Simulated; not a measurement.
The elements of this relaxed trial crystal are hidden behind letters.

```
lattice vectors (Å)
   6.0584    0.0000    0.0000
  -3.0292    5.2467    0.0000
   0.0000    0.0000    6.9936
fractional positions
X 0.7227 0.6431 0.2500
X 0.6431 0.9204 0.7500
X 0.9204 0.2773 0.2500
X 0.0796 0.7227 0.7500
X 0.2773 0.3569 0.7500
X 0.3569 0.0796 0.2500
Z 0.6667 0.3333 0.7500
Z 0.3333 0.6667 0.2500
Z 0.0000 0.0000 0.5000
Z 0.0000 0.0000 0.0000
```

Computed with DFT PBE, scalar-relativistic, plane waves, PAW. Settings of the last relaxation (10-atom cell): 420 eV, 6×6×4 k points, Gaussian smearing of 0.02 eV, no spin polarisation.

```
Space group                               : P6_3/m (No. 176)
Conventional cell                         : a = 6.058 Å, c = 6.994 Å
Volume per atom                           : 22.23 Å³
Density                                   : 2.05 g/cm³
Formation energy                          : −0.863 eV/atom
Gap on the 6×6×4 mesh of the 10-atom cell : 1.24 eV
```

Energies are uncorrected and count from the elements' standard states at the same level.

Problem. X is an s-block element of period 3 and Z is a p-block element of period 3. Which elements are they?

Solution. X = Mg, Z = S, so the formula is Mg3S2. Density times volume gives a mean mass of 2.05 × 22.23/1.6605 = 27.4 u per atom, and this set has 27.4 u. Among the elements that the hints allow, noble gases aside, only these give it. Mg is surrounded by 1 S at 2.43 Å and 2 S at 2.63 Å; S on a site of symmetry -6 is surrounded by 3 Mg at 2.43 Å; S on a site of symmetry -3 is surrounded by 6 Mg at 2.63 Å.

Kohn–Sham gaps at this level usually fall short of measured ones. Symmetry constrained the relaxation, so the result can be a saddle point. Another cell of the same search, in P6_3mc, lies 172 meV/atom lower, so this cell isn't the stable form at this level.

Time and hardware: 3 of the runs behind this (PBE cell relaxation; inputs of 10 atoms) took 13 s to 3.7 min of wall time each, on one thread of AMD EPYC 9R45 (Zen 5). Launch command: `dft run input.yaml --threads 1 --pin off --max-ram 2560MiB --backend cpu --events-out ev --progress --plain --runs-dir out`. The hosts were shared, and the program was a development build.
